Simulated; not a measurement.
**Lattice dynamics at Γ of YOF (PbFCl type)**

Perturbation theory with PBEsol in a plane-wave code on the PBEsol cell, ground state and force constants on a 6×6×4 mesh. (Calculated; spin-unpolarised; the phase may be known or hypothetical.)

Space group P4/nmm (No. 129), tetragonal; a = 3.850 Å, c = 5.457 Å in the conventional setting, 13.48 Å³ an atom. O is surrounded by 4 Y at 2.20 Å; Y is surrounded by 1 F at 2.19 Å and 4 O at 2.20 Å; F is surrounded by 1 Y at 2.19 Å.

```
O Y F
1.0
     3.85046    0.00000    0.00000
     0.00000    3.85046    0.00000
     0.00000    0.00000    5.45724
O Y F
2 2 2
Cartesian
  1.9252 1.9252 0.0000
  0.0000 0.0000 0.0000
  1.9252 0.0000 4.3824
  0.0000 1.9252 1.0749
  1.9252 0.0000 2.1926
  0.0000 1.9252 3.2647
```

Optical modes without the longitudinal term (negative means imaginary):
```csv
ω (cm⁻¹),degeneracy,"IR intensity, summed over the level ((D/Å)²/amu)"
-93,2,9.22
120,2,0.00
212,2,0.00
265,1,0.00
351,1,17.91
371,1,0.00
375,1,0.00
415,2,51.03
524,1,3.18
549,2,0.00
```

One optical level at Γ is imaginary (93i cm⁻¹, printed negative): the cell isn't a minimum and would distort. Of the real levels 3 are infrared active, the strongest at 415 cm⁻¹.

The electronic dielectric tensor ε∞ is 3.55 along x and y, 3.19 along z. Born charges, averaged over directions: O -2.27, Y +3.61, F -1.34 e. The program notes that the ground state's band table doesn't vouch for all the bands that the response reads.

For comparison, on the r2SCAN cell the mean ε∞ is 3.18 with r2SCAN (ground state on 6×6×4; least gap 5.46 eV), 3.38 with PBE (ground state on 6×6×4; least gap 4.93 eV).

Run times: 8 timed runs behind this took 3.6 to 60 s of wall time each (median 25 s), on 2 threads of AMD EPYC 7R13 (Zen 3), plus one NVIDIA H100 GPU for 3 of the runs. For example: PBE band structure (6 atoms), 3.6 s on 2 threads; PBEsol relaxation (6 atoms), 14 s on 2 threads; PBE relaxation (6 atoms), 18 s on 2 threads; PBEsol phonon run, 53 s on one NVIDIA H100 GPU, with 2 threads. The times give a sense of scale, and aren't a controlled comparison. The hosts were shared, so the times are rough. The program was a development build.
